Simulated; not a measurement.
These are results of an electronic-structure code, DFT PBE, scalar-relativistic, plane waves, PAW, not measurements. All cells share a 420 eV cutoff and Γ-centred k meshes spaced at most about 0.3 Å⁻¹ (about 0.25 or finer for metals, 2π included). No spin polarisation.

Temperature and zero-point effects are left out.

Question: Order these relaxed structures of Sb₂O by energy, lowest first, with the energy over the lowest of them.
A.

```cif
data_structure
_symmetry_space_group_name_H-M 'P6/mmm'
_symmetry_Int_Tables_number 191
_cell_length_a 4.8686
_cell_length_b 4.8686
_cell_length_c 3.0228
_cell_angle_alpha 90.000
_cell_angle_beta 90.000
_cell_angle_gamma 120.000
_cell_volume 62.05
loop_
_atom_site_label
_atom_site_type_symbol
_atom_site_symmetry_multiplicity
_atom_site_Wyckoff_symbol
_atom_site_fract_x
_atom_site_fract_y
_atom_site_fract_z
_atom_site_occupancy
Sb1 Sb 2 d 0.33333 0.66667 0.50000 1
O1 O 1 a 0.00000 0.00000 0.00000 1
```

B.

```cif
data_structure
_symmetry_space_group_name_H-M 'P4/mmm'
_symmetry_Int_Tables_number 123
_cell_length_a 4.4582
_cell_length_b 4.4582
_cell_length_c 3.0513
_cell_angle_alpha 90.000
_cell_angle_beta 90.000
_cell_angle_gamma 90.000
_cell_volume 60.65
loop_
_atom_site_label
_atom_site_type_symbol
_atom_site_symmetry_multiplicity
_atom_site_Wyckoff_symbol
_atom_site_fract_x
_atom_site_fract_y
_atom_site_fract_z
_atom_site_occupancy
Sb1 Sb 2 f 0.50000 0.00000 0.00000 1
O1 O 1 b 0.00000 0.00000 0.50000 1
```

C.

```cif
data_structure
_symmetry_space_group_name_H-M 'P4_2/mnm'
_symmetry_Int_Tables_number 136
_cell_length_a 6.5620
_cell_length_b 6.5620
_cell_length_c 3.1201
_cell_angle_alpha 90.000
_cell_angle_beta 90.000
_cell_angle_gamma 90.000
_cell_volume 134.35
loop_
_atom_site_label
_atom_site_type_symbol
_atom_site_symmetry_multiplicity
_atom_site_Wyckoff_symbol
_atom_site_fract_x
_atom_site_fract_y
_atom_site_fract_z
_atom_site_occupancy
Sb1 Sb 4 f 0.21988 0.21988 0.00000 1
O1 O 2 a 0.00000 0.00000 0.00000 1
```

Answer: C (0 meV/atom), B (261 meV/atom), A (659 meV/atom). Forms: C P4_2/mnm; B P4/mmm; A P6/mmm. Counting O atoms around Sb (those within 1.25 times the shortest such distance or 1.15 times the sum of covalent radii, 1.27 where that leaves under three; the shortest distance is added where it exceeds 1.18 times the sum of covalent radii): C has Sb 1; B has Sb 4 from 2.7 Å; A has Sb 6 from 3.2 Å. B holds Sb–Sb bonds in all directions (shortest 3.05 Å); A holds Sb–Sb bonds in all directions (shortest 2.81 Å) (bonds between like non-metal atoms; other contacts aren't counted). All come from invented guesses.

Weakly bound directions are ill-defined at this level, which has no dispersion term (P4_2/mnm), and this can change margins and order among such cells. Spin–orbit coupling, which can matter for Sb, is left out. O stands nearly free of neighbours here, and without spin polarisation the energy of such atoms comes out too high. Cells relaxed within their symmetry can be saddle points. Some types were kept out of the candidates beforehand, so the set may lack a known form.
